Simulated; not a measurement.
This run works on a proposed trial structure, not on a known crystal.

Input and command of a plane-wave DFT calculation:

```yaml
crystal:
  lattice:
    - [5.1974783645, 0.0, -0.0038075048]
    - [0.0, 5.5826669738, 0.0]
    - [-0.6272155593, 0.0, 5.3499853655]
  atoms:
    - { symbol: Gd, position: [0.0, 0.7674668193, 0.25], spin: 7.0 }
    - { symbol: Gd, position: [0.0, 0.2325331807, 0.75], spin: -7.0 }
    - { symbol: Ta, position: [0.5, 0.3107089274, 0.25] }
    - { symbol: Ta, position: [0.5, 0.6892910726, 0.75] }
    - { symbol: O, position: [0.7478778526, 0.090963667, 0.3950681654] }
    - { symbol: O, position: [0.2521221474, 0.090963667, 0.1049318346] }
    - { symbol: O, position: [0.7276976073, 0.4345444941, 0.0039964663] }
    - { symbol: O, position: [0.2723023927, 0.4345444941, 0.4960035337] }
    - { symbol: O, position: [0.2521221474, 0.909036333, 0.6049318346] }
    - { symbol: O, position: [0.7478778526, 0.909036333, 0.8950681654] }
    - { symbol: O, position: [0.7276976073, 0.5654555059, 0.5039964663] }
    - { symbol: O, position: [0.2723023927, 0.5654555059, 0.9960035337] }
basis:
  ecutwfc: 420
kpoints:
  mp_grid: { grid: [6, 4, 4] }
hamiltonian:
  xc: pbe
scf:
  occupations: { method: gaussian, width: 0.02 }
output:
  forces: true
  stress: true
  eigenvalues: true
  populations: true
  write_density: true
  write_potential: true
  elf: true
  volumetric_format: npy
magnetization:
  spin_polarized: true
relax:
  adjacent_minimum: "off"
  f_tol: 0.01
  max_steps: 40
  cell: { stress_tol: 0.05 }
```

```bash
dft run input.yaml --threads 1 --pin off --max-ram 2560MiB --backend cpu --events-out ev --progress --plain --runs-dir out
```

Processor: Intel(R) Xeon(R) Processor @ 2.70GHz, 1 thread, on a host shared with other jobs.

Q: How long does it run, and how much memory does it take?

A: About 4.6 min, peak memory 0.97 GiB. It solves 75 bands at 42 k points (after reduction by symmetry) with about 3017 plane waves (on the last cell), in 17 SCF iterations over 2 ionic steps.
